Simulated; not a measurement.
**LiGdBr2, relaxation**

The input file (plane waves):

```yaml
crystal:
  lattice:
    - [4.1938158, -2.42129999, 6.94204397]
    - [-2.0969084, 3.6319555, 0.0]
    - [4.1938158, 2.42129999, -6.94204397]
  atoms:
    - { symbol: Gd, position: [0.0, 0.0, 0.0] }
    - { symbol: Gd, position: [0.5, 0.0, 0.5] }
    - { symbol: Br, position: [0.018, 0.518, 0.241] }
    - { symbol: Br, position: [0.518, 0.518, 0.741] }
    - { symbol: Br, position: [0.482, 0.482, 0.259] }
    - { symbol: Br, position: [0.982, 0.482, 0.759] }
    - { symbol: Li, position: [0.0, 0.0, 0.5] }
    - { symbol: Li, position: [0.5, 0.0, 0.0] }
  symmetry: { detect: false, time_reversal: true }
kpoints:
  mp_grid: { grid: [3, 6, 3], shift: [0, 0, 0] }
magnetization:
  spin_polarized: true
scf:
  occupations: { method: fermi_dirac }
  lower_state_search: "off"
hamiltonian:
  pseudopotentials: { kind: paw }
  xc: pbe
basis:
  ecutwfc: 420
  fft_grid_basis: typed
relax:
  max_steps: 80
  cell: { p_target: 5.0 }
  f_tol: 0.03
output:
  forces: true
  stress: true
  eigenvalues: true
  bader: true
  populations: true
  elf: true
  write_potential: true
  volumetric_format: npy
  dos:
    e_range: [-12, 8]
    de: 0.05
    projected: { site_lists: { Br: [Br], Gd: [Gd], Li: [Li] } }
checkpoint:
  read: saved_state
```

Launch command:

```bash
dft run input.yaml --threads 2 --pin off --max-ram 4096MiB --backend cpu --events-out ev --progress --plain --runs-dir out
```

Origin of the cell: a known structure type with other elements, at an estimated volume, so it need not be a known compound.

The smearing width isn't typed, so it takes its default of 0.1 eV.

The saved state is a converged single point of the same cell, with its larger moments on Gd1 down, Gd2 up.

The program first moved the atoms by about 0.01 Å at random, to leave a saddle point that the symmetry would hold.

Steps («new basis» is an SCF on plane waves selected anew at the same cell):

```json
{"step": "1", "ΔH (meV/atom)": "0.0", "max force component (eV/Å)": "1.336", "P (GPa)": "2.78", "volume (Å³)": "211.48", "SCF iterations": "12", "step was": "accepted"}
{"step": "2", "ΔH (meV/atom)": "-138.4", "max force component (eV/Å)": "0.964", "P (GPa)": "0.89", "volume (Å³)": "201.85", "SCF iterations": "18", "step was": "accepted"}
{"step": "3", "ΔH (meV/atom)": "-292.5", "max force component (eV/Å)": "0.629", "P (GPa)": "1.54", "volume (Å³)": "183.84", "SCF iterations": "15", "step was": "accepted"}
{"step": "4", "ΔH (meV/atom)": "-384.9", "max force component (eV/Å)": "0.155", "P (GPa)": "4.78", "volume (Å³)": "168.42", "SCF iterations": "15", "step was": "accepted"}
{"step": "5", "ΔH (meV/atom)": "-407.9", "max force component (eV/Å)": "0.461", "P (GPa)": "7.06", "volume (Å³)": "162.25", "SCF iterations": "13", "step was": "accepted"}
{"step": "6", "ΔH (meV/atom)": "-422.1", "max force component (eV/Å)": "0.016", "P (GPa)": "5.64", "volume (Å³)": "166.45", "SCF iterations": "12", "step was": "accepted"}
{"step": "7", "ΔH (meV/atom)": "-422.7", "max force component (eV/Å)": "0.019", "P (GPa)": "4.97", "volume (Å³)": "168.38", "SCF iterations": "10", "step was": "accepted"}
{"step": "8", "ΔH (meV/atom)": "-422.8", "max force component (eV/Å)": "0.004", "P (GPa)": "4.97", "volume (Å³)": "168.38", "SCF iterations": "10", "step was": "accepted"}
{"step": "9", "ΔH (meV/atom)": "-422.5", "max force component (eV/Å)": "0.004", "P (GPa)": "4.98", "volume (Å³)": "168.38", "SCF iterations": "10", "step was": "new basis"}
```

Before:

Space group R-3m (No. 166); the run's cell has a = 8.464 Å, b = 4.194 Å, c = 8.464 Å, α = 90.00°, β = 120.60°, γ = 119.70°. Shortest distances: Br–Gd 2.87 Å, Br–Li 3.09 Å.

After:

Space group C2/m (No. 12); the run's cell has a = 8.612 Å, b = 3.585 Å, c = 8.623 Å, α = 90.00°, β = 130.78°, γ = 114.60°. Shortest distances: Br–Li 2.59 Å, Br–Gd 3.03 Å, Br–Br 3.58 Å, Gd–Gd 3.58 Å, Li–Li 3.58 Å.

```yaml
crystal:
  lattice:
    - [3.58240, -2.07111, 7.55263]
    - [-1.79248, 3.10469, 0.00008]
    - [3.59420, 2.07498, -7.55841]
  atoms:
    - { symbol: Gd, position: [0.00029, 0.00135, 0.00005] }
    - { symbol: Gd, position: [0.50031, 0.00137, 0.50005] }
    - { symbol: Br, position: [0.97113, 0.47220, 0.26498] }
    - { symbol: Br, position: [0.47123, 0.47222, 0.76506] }
    - { symbol: Br, position: [0.52940, 0.53051, 0.23505] }
    - { symbol: Br, position: [0.02947, 0.53055, 0.73512] }
    - { symbol: Li, position: [0.00034, 0.00145, 0.50007] }
    - { symbol: Li, position: [0.50024, 0.00128, 0.00003] }
```

| Property | Result |
| --- | --- |
| Enthalpy lowered by | 422.5 meV/atom |
| Volume change | -20.38 % |
| Final pressure | 4.98 GPa |
| Relaxation steps listed | 9 |
| Gap on the mesh | none (metal) |
| Site moments at the end (small spheres, which read low) | Gd1 -7.0, Gd2 +7.0 μB |
| Total moment | 0.00 μB |

Caveats: f shells without a U or exact exchange are poorly placed; no spin-orbit coupling, though heavy elements are present; the displaced walk ended near the symmetry of the start; the k mesh is coarse if the cell is a metal; the magnetic state was chosen at the start cell and may not be the lowest after relaxing; the program displaced the start to leave a saddle point.

Time: 580 s of wall time on 2 CPU thread(s) of a shared host, from a saved density.
